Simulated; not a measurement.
A trial cell of SrTiO2, before relaxation:

```yaml
crystal:
  lattice:
    - [3.25496, 0.00000, 0.00000]
    - [-1.62748, 2.81888, 0.00000]
    - [0.00000, 0.00000, 13.19799]
  atoms:
    - { symbol: Sr, position: [0.66667, 0.33333, 0.75000] }
    - { symbol: Sr, position: [0.33333, 0.66667, 0.25000] }
    - { symbol: Ti, position: [0.00000, 0.00000, 0.00000] }
    - { symbol: Ti, position: [0.00000, 0.00000, 0.50000] }
    - { symbol: O, position: [0.33333, 0.66667, 0.41995] }
    - { symbol: O, position: [0.33333, 0.66667, 0.08005] }
    - { symbol: O, position: [0.66667, 0.33333, 0.58005] }
    - { symbol: O, position: [0.66667, 0.33333, 0.91995] }
```

All numbers below come from DFT PBE, scalar-relativistic, plane waves, PAW. Cutoff 420 eV, Gaussian smearing, Γ-centred meshes. Cell and atoms relax first on a coarse mesh and then on a finer one. In between, the cell is made exact in the group found at 0.06 Å. In metals the finer mesh still leaves noise of several meV/atom or more. The steps can't lower the symmetry of their start. Collinear spin, starting moments Ti 1.0 (×2) μB.

A guess keeps its type if space group and coordination stay and the shape of the cell changes little (axis ratios within about 15 %, angles within 6°); the volume may change.

Question: Will the relaxed cell still be of the starting type?

Answer: It keeps its type. The symmetry stays P6_3/mmc (No. 194). The volume per atom grows by 3.0 %, from 15.1 to 15.6 Å³. The shortest distance goes from 2.16 Å (Ti–O) to 2.11 Å (Ti–O). The ratio c/a of the conventional cell changes by a factor of 0.99. Counting neighbours within 15 % of an atom's shortest distance, the start has O 4, Sr 2, Ti 6 and the end O 4, Sr 2, Ti 6.

The last run used collinear spin, a 12×12×4 mesh (in the run's order of axes) for its 8-atom cell and Gaussian smearing of 0.10 eV. In such compounds of Ti a zero gap at this level may well be an artefact, since no Hubbard U is applied. Another magnetic order may lie lower. A structure relaxed within its symmetry needn't be a true minimum. Another cell of SrTiO2 relaxed alike but without spin, in P6_3/mmc, lies 265 meV/atom lower, so this cell isn't the stable form at this level.

Wall-clock times with 8 atoms in the input, where recorded: PBE single point, 15 s; PBE cell relaxation (3 runs), 60 s to 4.9 min each. They ran on one thread of Intel Xeon Platinum 8488C (Sapphire Rapids). Launch command: `dft run input.yaml --threads 1 --pin off --max-ram 2560MiB --backend cpu --events-out ev --progress --plain --runs-dir out`. This isn't a like-for-like benchmark. The hosts were shared with other jobs. The program was a development build.
